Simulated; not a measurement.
Method: DFT PBE, scalar-relativistic, plane waves, PAW, and for the lanthanide a 4f-in-core norm-conserving potential. All cells share a 690 eV cutoff and Γ-centred k meshes spaced at most about 0.3 Å⁻¹ (about 0.25 or finer for metals, 2π included). No spin polarisation.

All energies are static (0 K, no zero-point motion).

Compare these two cells of Tm2CdC2, each relaxed at this level.

1.

```cif
data_structure
_symmetry_space_group_name_H-M 'P-3m1'
_symmetry_Int_Tables_number 164
_cell_length_a 4.2602
_cell_length_b 4.2602
_cell_length_c 5.2984
_cell_angle_alpha 90.000
_cell_angle_beta 90.000
_cell_angle_gamma 120.000
_cell_volume 83.28
loop_
_atom_site_label
_atom_site_type_symbol
_atom_site_symmetry_multiplicity
_atom_site_Wyckoff_symbol
_atom_site_fract_x
_atom_site_fract_y
_atom_site_fract_z
_atom_site_occupancy
Tm1 Tm 2 d 0.66667 0.33333 0.28570 1
Cd1 Cd 1 a 0.00000 0.00000 0.00000 1
C1 C 2 d 0.66667 0.33333 0.75231 1
```

2.

```cif
data_structure
_symmetry_space_group_name_H-M 'P6/mmm'
_symmetry_Int_Tables_number 191
_cell_length_a 4.5559
_cell_length_b 4.5559
_cell_length_c 5.5076
_cell_angle_alpha 90.000
_cell_angle_beta 90.000
_cell_angle_gamma 120.000
_cell_volume 99.00
loop_
_atom_site_label
_atom_site_type_symbol
_atom_site_symmetry_multiplicity
_atom_site_Wyckoff_symbol
_atom_site_fract_x
_atom_site_fract_y
_atom_site_fract_z
_atom_site_occupancy
Tm1 Tm 2 c 0.33333 0.66667 0.00000 1
Cd1 Cd 1 b 0.00000 0.00000 0.50000 1
C1 C 2 e 0.00000 0.00000 0.12591 1
```

Problem. Which is lower in energy, and by how much?

Solution. Cell 1 is lower, by 0.97 eV/atom. Cell 1 has space group P-3m1 (No. 164), 16.7 Å³/atom and no gap on its mesh; cell 2 has space group P6/mmm (No. 191), 19.8 Å³/atom and no gap. Counting C atoms around Cd and Tm (those within 1.25 times the shortest such distance or 1.15 times the sum of covalent radii, 1.27 where that leaves under three; a plus sign parts nearer from farther groups; the shortest distance is added where it exceeds 1.18 times the sum of covalent radii), cell 1 has Tm 4+1, Cd 6 from 2.8 Å and cell 2 has Tm 6, Cd 2. Cell 2 holds C–C pairs (shortest 1.39 Å); in cell 1 the shortest C–C distance is 3.60 Å. The denser one is the lower, and pressure would at first widen the difference. Even the lower one lies +0.17 eV/atom against the reference forms of the elements (uncorrected), so neither is stable at this level. In cell 1, around Tm lie 4 C at 2.47 Å, 1 C at 2.83 Å and 3 Cd at 2.89 Å; Cd is surrounded by 6 C at 2.79 Å and 6 Tm at 2.89 Å; C is surrounded by 4 Tm at 2.47 Å, 3 Cd at 2.79 Å and 1 Tm at 2.83 Å. In cell 2, Tm is surrounded by 3 Tm at 2.63 Å and 6 C at 2.72 Å; around Cd lie 2 C at 2.06 Å; C is surrounded by 1 C at 1.39 Å, 1 Cd at 2.06 Å and 6 Tm at 2.72 Å. Both come from invented guesses.

Cells relaxed within their symmetry can be saddle points.

The lanthanide is trivalent by construction, without f bands, f moments or other valences.
